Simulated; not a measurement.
**Vibrational response of GaBiO₂**

The calculation used DFT PBE, scalar-relativistic, plane waves, PAW. Cutoff 420 eV, 14×14×6 k-points (Γ-centred), Gaussian smearing of 0.10 eV. No spin polarisation. Phonons by linear response, acoustic sum rule imposed.

Relaxed structure:
```
CELL_PARAMETERS angstrom
2.76035 -1.59367 -0.02212
2.76035 1.59367 -0.02212
-1.78643 0.00000 6.82729
ATOMIC_POSITIONS crystal
Ga 0.00000 0.00000 0.00000
Bi 0.50000 0.50000 0.50000
O 0.38168 0.38168 0.14497
O 0.61832 0.61832 0.85503
```

The structure comes from a generated guess, relaxed at this level; another structure or a mixture of phases may lie lower. In a metal, frequencies depend on the k mesh and the smearing, soft modes most. Spin–orbit coupling is left out, which matters for heavy elements.

Question: Is this structure stable against zone-centre distortions?

Answer: Yes, at Γ: no optical mode is imaginary. Strains and other wave vectors aren't tested by this run.

Question: List the optical modes at Γ (i marks imaginary ones).

Answer:
```json
{"frequency (cm⁻¹)": "56", "degeneracy": "2"}
{"frequency (cm⁻¹)": "133", "degeneracy": "1"}
{"frequency (cm⁻¹)": "253", "degeneracy": "2"}
{"frequency (cm⁻¹)": "298", "degeneracy": "2"}
{"frequency (cm⁻¹)": "330", "degeneracy": "1"}
{"frequency (cm⁻¹)": "527", "degeneracy": "1"}
```

The PBE phonon run behind this took 2.6 min of wall time on 3 threads of AMD EPYC 7R43 (Zen 3), with a peak memory of 1.9 GiB. The command was `dft run input.yaml --threads 3 --pin off --max-ram 7680MiB --backend cpu --events-out ev --progress --plain --runs-dir out`. The host was shared, so the time is rough. The program was a development build.
